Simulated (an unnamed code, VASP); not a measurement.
# Cross-check of Si (Sigma17 (410)[001] symmetric tilt boundary in Si) between VASP and the unnamed code

One calculation is typed for both programs; each brings its own data sets. How far apart do they land? The cell is taken from a series of runs on this material, whose earlier steps may have relaxed, scaled, displaced or heated it; both programs get it as it stands.

Program: the unnamed code. Level of theory: plane waves, with VASP 6.6.1 beside it; PBE. Results are calculated unless marked as measured.

**1. Starting point**

The cell holds 64 atoms: 64 Si. Its edges and angles: a = 5.469 Å, b = 11.601 Å, c = 21.925 Å, α = 90.0°, β = 90.0°, γ = 103.6°. It derives from Si. Two grains of Si, one the mirror image of the other in the boundary plane, two boundaries a cell; of 6 trial joints (lateral shifts, openings, close atoms taken out) the lowest after a short relaxation with the MACE-MP-0b2 potential was kept (shift [0.0, 0.5] of the surface cell, opening 0.83 A, one of each pair under 1.66 A removed), then its atoms and the cell's length along the normal were relaxed with that potential. Lattice constants are starting values near those of PBE. The structure's axis is c.

**2. VASP: single point, PBE**

With cell and atoms fixed, the geometry can't cause a difference; cores, projectors, grids and the points listed under the comparison can.

Lines of VASP's logs that name or quote its potential files are left out.

Input file INCAR:

```
SYSTEM = Si
PREC = Accurate
ENCUT = 500
EDIFF = 1E-06
NELM = 120
ISMEAR = -1
SIGMA = 0.025
LREAL = Auto
ALGO = Normal
GGA = PE
NBANDS = 176
LORBIT = 11
LWAVE = .FALSE.
LCHARG = .FALSE.
ISIF = 2
LASPH = .TRUE.
GGA_COMPAT = .FALSE.
EFERMI = MIDGAP
KPAR = 8
```

Input file POSCAR:

```
Si
1.0
    5.4690000000      0.0000000000      0.0000000000
   -2.7345000000     11.2746300000      0.0000000000
    0.0000000000      0.0000000000     21.9245300000
Si
64
Direct
    0.2081300000      0.3850900000      0.9874500000
    0.7096750000      0.1502200000      0.0332675000
    0.9057300000      0.7149200000      0.0211550000
    0.4415450000      0.2883850000      0.0547500000
    0.4726600000      0.9587500000      0.0570950000
    0.0502550000      0.5398100000      0.0600800000
    0.0714150000      0.1777150000      0.0998900000
    0.6543300000      0.7973850000      0.0938575000
    0.7203200000      0.4151450000      0.1201650000
    0.2501850000      0.0248300000      0.1373800000
    0.3300950000      0.6414650000      0.1375450000
    0.8902100000      0.2748000000      0.1740275000
    0.9282900000      0.8742500000      0.1760475000
    0.5024600000      0.5039650000      0.1929675000
    0.5570000000      0.1203100000      0.2107975000
    0.1071950000      0.7233650000      0.2148775000
    0.1869350000      0.3648750000      0.2477825000
    0.7371300000      0.9679300000      0.2518625000
    0.7916700000      0.5842750000      0.2696925000
    0.3658400000      0.2139900000      0.2866125000
    0.4039200000      0.8134400000      0.2886325000
    0.9640350000      0.4467750000      0.3251150000
    0.0439450000      0.0634100000      0.3252800000
    0.5738100000      0.6730950000      0.3424950000
    0.6398000000      0.2908550000      0.3688025000
    0.2227150000      0.9105250000      0.3627700000
    0.2438750000      0.5484300000      0.4025800000
    0.8214700000      0.1294900000      0.4055650000
    0.8525850000      0.7998550000      0.4079100000
    0.3884000000      0.3733200000      0.4415050000
    0.5844550000      0.9380200000      0.4293925000
    0.0860000000      0.7031500000      0.4752100000
    0.2081300000      0.8850900000      0.9752100000
    0.7096750000      0.6502200000      0.9293925000
    0.9057300000      0.2149200000      0.9415050000
    0.4415450000      0.7883850000      0.9079100000
    0.4726600000      0.4587500000      0.9055650000
    0.0502550000      0.0398100000      0.9025800000
    0.0714150000      0.6777150000      0.8627700000
    0.6543300000      0.2973850000      0.8688025000
    0.7203200000      0.9151450000      0.8424950000
    0.2501850000      0.5248300000      0.8252800000
    0.3300950000      0.1414650000      0.8251150000
    0.8902100000      0.7748000000      0.7886325000
    0.9282900000      0.3742500000      0.7866125000
    0.5024600000      0.0039650000      0.7696925000
    0.5570000000      0.6203100000      0.7518625000
    0.1071950000      0.2233650000      0.7477825000
    0.1869350000      0.8648750000      0.7148775000
    0.7371300000      0.4679300000      0.7107975000
    0.7916700000      0.0842750000      0.6929675000
    0.3658400000      0.7139900000      0.6760475000
    0.4039200000      0.3134400000      0.6740275000
    0.9640350000      0.9467750000      0.6375450000
    0.0439450000      0.5634100000      0.6373800000
    0.5738100000      0.1730950000      0.6201650000
    0.6398000000      0.7908550000      0.5938575000
    0.2227150000      0.4105250000      0.5998900000
    0.2438750000      0.0484300000      0.5600800000
    0.8214700000      0.6294900000      0.5570950000
    0.8525850000      0.2998550000      0.5547500000
    0.3884000000      0.8733200000      0.5211550000
    0.5844550000      0.4380200000      0.5332675000
    0.0860000000      0.2031500000      0.4874500000
```

Input file KPOINTS:

```
Automatic mesh
0
Gamma
6 3 1
0 0 0
```

The projector-augmented-wave data sets are Si (PBE family, release 64).

On the command line:

```sh
$ mpirun -np 8 vasp_std
```

Numbers of over 12 decimals in the logs are rounded to 6 here.

The program printed:

```text
[banner, memory and clock lines left out]
running    8 mpi-ranks, on    1 nodes
[...]
|                                                                             |
|           W    W    AA    RRRRR   N    N  II  N    N   GGGG   !!!           |
|           W    W   A  A   R    R  NN   N  II  NN   N  G    G  !!!           |
|           W    W  A    A  R    R  N N  N  II  N N  N  G       !!!           |
|           W WW W  AAAAAA  RRRRR   N  N N  II  N  N N  G  GGG   !            |
|           WW  WW  A    A  R   R   N   NN  II  N   NN  G    G                |
|           W    W  A    A  R    R  N    N  II  N    N   GGGG   !!!           |
|                                                                             |
|     For optimal performance we recommend to set                             |
|       NCORE = 2 up to number-of-cores-per-socket                            |
|     NCORE specifies how many cores store one orbital (NPAR=cpu/NCORE).      |
|     This setting can greatly improve the performance of VASP for DFT.       |
[...]
|                                                                             |
|        The reciprocal lattice is base centered orthorhombic,                |
|        whereas your k-lattice is simple monoclinic.                         |
|                                                                             |
|     Results are often still useful ...                                      |
|                                                                             |

 POSCAR, INCAR and KPOINTS ok, starting setup
[...]
entering main loop
       N       E                     dE             d eps       ncg     rms          rms(c)
DAV:   1     0.640348449910E+03    0.64035E+03   -0.93956E+04  3520   0.116E+03
DAV:   2    -0.278931173822E+03   -0.91928E+03   -0.86417E+03  4200   0.175E+02
DAV:   3    -0.344580270660E+03   -0.65649E+02   -0.64378E+02  4408   0.412E+01
DAV:   4    -0.346294369435E+03   -0.17141E+01   -0.17005E+01  4408   0.796E+00
[...]
DAV:  14    -0.340264277259E+03   -0.26234E-03   -0.67077E-04  3808   0.486E-02    0.471E-02
DAV:  15    -0.340264286294E+03   -0.90351E-05   -0.76808E-05  4424   0.145E-02    0.445E-02
DAV:  16    -0.340264286054E+03    0.24021E-06   -0.20752E-06  3104   0.323E-03
   1 F= -.34026429E+03 E0= -.34026429E+03  d E =-.298677E-08
```

Hardware: 8 MPI ranks of AMD EPYC 7R43 (Zen 3), shared host.

From OUTCAR (step 2):

```text
  Total      -19.9866442    -25.6306692     -1.0564949     20.7886991      0.0000000      0.0000000
  in kB      -23.6869940    -30.3759601     -1.2520956     24.6375422      0.0000000      0.0000000
  external PRESSURE =     -18.4383499 kB  Pullay stress =       0.0000000 kB

 POSITION                                       TOTAL-FORCE (eV/Angst)
 -----------------------------------------------------------------------------------
      0.08523      4.34175     21.64938         0.014257      0.014020      0.012194
      3.47044      1.69367      0.72937         0.010269      0.002317     -0.000229
      2.99849      8.06046      0.46381        -0.019643      0.001833     -0.024435
      1.62622      3.25143      1.20037        -0.003250      0.002524     -0.004251
     -0.03672     10.80955      1.25178        -0.043296      0.009741     -0.006146
     -1.20127      6.08616      1.31723         0.028740      0.008559      0.004636
     -0.09539      2.00367      2.19004         0.018497     -0.013868      0.023057
      1.39808      8.99022      2.05778         0.010073     -0.014580      0.016399
      2.80422      4.68061      2.63456        -0.049154     -0.025379      0.023163
      1.30036      0.27995      3.01199        -0.017610      0.013517      0.003046
      0.05120      7.23228      3.01561         0.002980     -0.019270     -0.001372
      4.11712      3.09827      3.81547         0.010186     -0.006668      0.002830
      2.68618      9.85685      3.85976         0.014935      0.002829     -0.023217
      1.36986      5.68202      4.23072         0.019850      0.029518      0.006215
[...]
-----------------------------------------------------------------------------------
    total drift:                               -0.000002     -0.000004     -0.000000

  FREE ENERGIE OF THE ION-ELECTRON SYSTEM (eV)
  ---------------------------------------------------
  free  energy   TOTEN  =      -340.2642860536 eV

  energy  without entropy=     -340.2642860506  energy(sigma->0) =     -340.26428605

[... 2 further parts left out ...]
```

The gap is read on the k-mesh alone, so it is an upper bound where the band edges lie off the mesh.

**3. The unnamed code: single point, PBE**

The unnamed code runs on its default PAW (the set named soft_2) files.

The same cell, functional, mesh and smearing now go to the unnamed code, which takes its cutoff from its data sets.

Input file input.yaml:

```yaml
crystal:
  lattice:
    - [5.469, 0.0, 0.0]
    - [-2.7345, 11.27463, 0.0]
    - [0.0, 0.0, 21.92453]
  atoms:
    - { symbol: Si, position: [0.20813, 0.38509, 0.98745] }
    - { symbol: Si, position: [0.70967, 0.15022, 0.03326] }
    - { symbol: Si, position: [0.90572, 0.71492, 0.02115] }
    - { symbol: Si, position: [0.44154, 0.28838, 0.05475] }
    - { symbol: Si, position: [0.47265, 0.95875, 0.05709] }
    - { symbol: Si, position: [0.05025, 0.53981, 0.06008] }
    - { symbol: Si, position: [0.07141, 0.17772, 0.09989] }
    - { symbol: Si, position: [0.65432, 0.79738, 0.09386] }
    - { symbol: Si, position: [0.7203, 0.41514, 0.12016] }
    - { symbol: Si, position: [0.25017, 0.02483, 0.13738] }
    - { symbol: Si, position: [0.3301, 0.64146, 0.13755] }
    - { symbol: Si, position: [0.89021, 0.2748, 0.17403] }
    - { symbol: Si, position: [0.92828, 0.87425, 0.17605] }
    - { symbol: Si, position: [0.50246, 0.50396, 0.19297] }
    - { symbol: Si, position: [0.557, 0.1203, 0.2108] }
    - { symbol: Si, position: [0.10719, 0.72336, 0.21488] }
    - { symbol: Si, position: [0.18693, 0.36487, 0.24778] }
    - { symbol: Si, position: [0.73713, 0.96792, 0.25186] }
    - { symbol: Si, position: [0.79167, 0.58427, 0.26969] }
    - { symbol: Si, position: [0.36583, 0.21399, 0.28661] }
    - { symbol: Si, position: [0.40392, 0.81344, 0.28863] }
    - { symbol: Si, position: [0.96404, 0.44677, 0.32512] }
    - { symbol: Si, position: [0.04393, 0.06341, 0.32528] }
    - { symbol: Si, position: [0.57379, 0.67309, 0.34249] }
    - { symbol: Si, position: [0.63979, 0.29085, 0.3688] }
    - { symbol: Si, position: [0.22271, 0.91053, 0.36277] }
    - { symbol: Si, position: [0.24387, 0.54843, 0.40258] }
    - { symbol: Si, position: [0.82146, 0.12949, 0.40556] }
    - { symbol: Si, position: [0.85258, 0.79985, 0.40791] }
    - { symbol: Si, position: [0.38839, 0.37332, 0.4415] }
    - { symbol: Si, position: [0.58445, 0.93802, 0.42939] }
    - { symbol: Si, position: [0.086, 0.70315, 0.47521] }
    - { symbol: Si, position: [0.20813, 0.88509, 0.97521] }
    - { symbol: Si, position: [0.70967, 0.65022, 0.92939] }
    - { symbol: Si, position: [0.90572, 0.21492, 0.9415] }
    - { symbol: Si, position: [0.44154, 0.78838, 0.90791] }
    - { symbol: Si, position: [0.47265, 0.45875, 0.90556] }
    - { symbol: Si, position: [0.05025, 0.03981, 0.90257] }
    - { symbol: Si, position: [0.07141, 0.67772, 0.86277] }
    - { symbol: Si, position: [0.65432, 0.29738, 0.8688] }
    - { symbol: Si, position: [0.7203, 0.91514, 0.84249] }
    - { symbol: Si, position: [0.25017, 0.52483, 0.82528] }
    - { symbol: Si, position: [0.3301, 0.14146, 0.82511] }
    - { symbol: Si, position: [0.89021, 0.7748, 0.78863] }
    - { symbol: Si, position: [0.92828, 0.37425, 0.78661] }
    - { symbol: Si, position: [0.50246, 0.00396, 0.76969] }
    - { symbol: Si, position: [0.557, 0.6203, 0.75186] }
    - { symbol: Si, position: [0.10719, 0.22336, 0.74778] }
    - { symbol: Si, position: [0.18693, 0.86487, 0.71487] }
    - { symbol: Si, position: [0.73713, 0.46792, 0.71079] }
    - { symbol: Si, position: [0.79167, 0.08427, 0.69296] }
    - { symbol: Si, position: [0.36583, 0.71399, 0.67604] }
    - { symbol: Si, position: [0.40392, 0.31344, 0.67402] }
    - { symbol: Si, position: [0.96404, 0.94677, 0.63754] }
    - { symbol: Si, position: [0.04393, 0.56341, 0.63738] }
    - { symbol: Si, position: [0.57379, 0.17309, 0.62016] }
    - { symbol: Si, position: [0.63979, 0.79085, 0.59385] }
    - { symbol: Si, position: [0.22271, 0.41053, 0.59989] }
    - { symbol: Si, position: [0.24387, 0.04843, 0.56007] }
    - { symbol: Si, position: [0.82146, 0.62949, 0.55709] }
    - { symbol: Si, position: [0.85258, 0.29985, 0.55475] }
    - { symbol: Si, position: [0.38839, 0.87332, 0.52115] }
    - { symbol: Si, position: [0.58445, 0.43802, 0.53327] }
    - { symbol: Si, position: [0.086, 0.20315, 0.48745] }
kpoints:
  mp_grid: { grid: [6, 3, 1] }
hamiltonian:
  xc: pbe
scf:
  occupations: { method: fermi_dirac, width: 0.025 }
output:
  forces: true
  stress: true
  populations: true
  dos:
    method: { smearing: { sigma: 0.08 } }
    de: 0.1
    projected:
      site_lists:
        Si: [Si]
        lower_grain: [0, 1, 2, 3, 4, 5, 6, 7, 8, 9, 10, 11, 12, 13, 14, 15, 16, 17, 18, 19, 20, 21, 22, 23, 24, 25, 26, 27, 28, 29, 30, 31]
        upper_grain: [32, 33, 34, 35, 36, 37, 38, 39, 40, 41, 42, 43, 44, 45, 46, 47, 48, 49, 50, 51, 52, 53, 54, 55, 56, 57, 58, 59, 60, 61, 62, 63]
  eigenvalues: true
  write_density: true
  write_potential: true
  volumetric_format: npy
```

On the command line:

```sh
$ dft run input.yaml --threads 4 --pin off --max-ram 8192MiB --backend cpu --events-out ev --progress --plain --runs-dir out
```

The program printed:

```text
Warning: the atoms were moved onto the symmetric positions of the space group found under crystal.symmetry.tolerance 1.0e-5 (fractional; no operation is sought that the atoms, as they stand in a round, miss by more than twice it, and no atom is moved by as much as it), and the run uses the moved positions. Before a round's move an operation carried an atom to 1.16e-4 Å from where it should land, the largest such dist [...]
Engine: dft, x86_64-unknown-linux-gnu
Pseudopotentials: kind: paw
Pseudopotential: Si, paw, valence charge 4, recommended cutoff 420 eV (normal), Si.paw
Functional definition: PBE
  parameter kappa = 0.804
  parameter beta = 0.066725
  exchange = pbe_x(kappa = kappa, mu = beta*pi^2/3)
  correlation = pbe_c(beta = beta)
Crystal: 64 atoms, lattice volume = 1351.887 Å³
Basis set: ecut = 420 eV, 26417 PW (Γ), exchange–correlation on 80×160×300 points (8 copies of the dense FFT grid, shifted against one another)
Bands: 192, of which v1, the nominal top of the filled ones, is band 128 counted from 1 (127 counted from 0)
Symmetry: 2 space group operations
Space group: Pc (ITA 7), of the structure as read, at distance tolerance 1.1e-4 Å
k-points: 10 of 18 (time reversal used)
Non-local potential: Si, projectors of the file, l = 0: 2, l = 1: 2, l = 2: 2
PAW form: soft (Blöchl's): semilocal exchange-correlation on the pseudo side does not see the compensation charge
[...]
-2.299537       2.456004       0.000000
        2.456004      -2.966023      -0.000000
        0.000000      -0.000000      -0.059169
  P = ⅓ Tr σ = -1.7749 GPa (-17.749 kbar)
--- Band table (eV; the first three rows and the last of 10) ---
  k-point 0: bands = [... 124 lower, 5.1508, 5.2261, 5.3249, 5.3408, 6.3128, 6.3135, 6.5363, 6.7681, ... 60 higher]
  k-point 1: bands = [... 124 lower, 5.0316, 5.0816, 5.2258, 5.2443, 6.2853, 6.3224, 6.3995, 6.4480, ... 60 higher]
  k-point 2: bands = [... 124 lower, 5.0155, 5.1412, 5.1521, 5.1928, 6.4335, 6.5083, 6.5813, 6.6878, ... 60 higher]
  k-point 9: bands = [... 124 lower, 4.8788, 4.9886, 5.1024, 5.1392, 6.5420, 6.7388, 6.7469, 6.7806, ... 60 higher]
--- Löwdin populations: 64 sites ---
  site symbol       q [e]
     0     Si      3.9509
     1     Si      3.9611
     2     Si      3.9626
     3     Si      3.9898
     4     Si      3.9674
     5     Si      3.9616
     6     Si      3.9818
     7     Si      3.9538
     8     Si      3.9520
     9     Si      3.9484
    10     Si      3.9541
    11     Si      3.9492
    12     Si      3.9608
    13     Si      3.9635
    14     Si      3.9589
    15     Si      3.9629
    16     Si      3.9629
    17     Si      3.9589
    18     Si      3.9635
    19     Si      3.9608
    20     Si      3.9492
    21     Si      3.9541
    22     Si      3.9484
    23     Si      3.9520
[...]
56     Si      3.9538
    57     Si      3.9818
    58     Si      3.9616
    59     Si      3.9674
    60     Si      3.9898
    61     Si      3.9626
    62     Si      3.9611
    63     Si      3.9509
  spilling = 0.009704 (of n_electrons = 256.000000)
```

Wall time 1.8 min (4 threads of Intel Xeon Platinum 8488C (Sapphire Rapids), shared host); peak memory 5.4 GiB.

**4. Differences**

Known differences besides the potentials themselves: the cutoff is 420 eV in the unnamed code and 500 eV in VASP (PREC = Accurate, projectors in real space). Total energies have different zeros and are not compared.

The two programs side by side:

| quantity | unnamed code | VASP | difference |
| --- | --- | --- | --- |
| pressure (GPa) | -1.77 | -1.84 | +0.07 |
| gap on the k mesh (eV) | 0.928 | 0.927 | +0.001 |

The largest component of a force difference here is 8 meV/Å. A gap on the mesh is an upper bound, since the band edges may lie between its points.

**5. What came out**

- difference in gap on the k mesh (single point, PBE): 0.0013 eV

**Reading.** The difference in gap on the k mesh is 0.0013 eV (single point, PBE), within the 0.08 eV picked in this series as the mark of a large difference. Such differences can come from data sets, numerical settings and the points named under the comparisons, not from the functional's error against experiment.

[Lines on the potential files, build, host, timing and source positions are cut from VASP's logs without a mark.]

[Logs are printed without paths, hosts, clocks, repeated set-up lines and the standing remarks that a program may print on its own settings, such as how far it seeks lower states.]

[Hosts, paths, dates, database ids (printed as entryN), source tags and the programs' standing remarks are cut or masked in the printed files.]

[VASP runs that did not converge can be left out without a line of their own.]
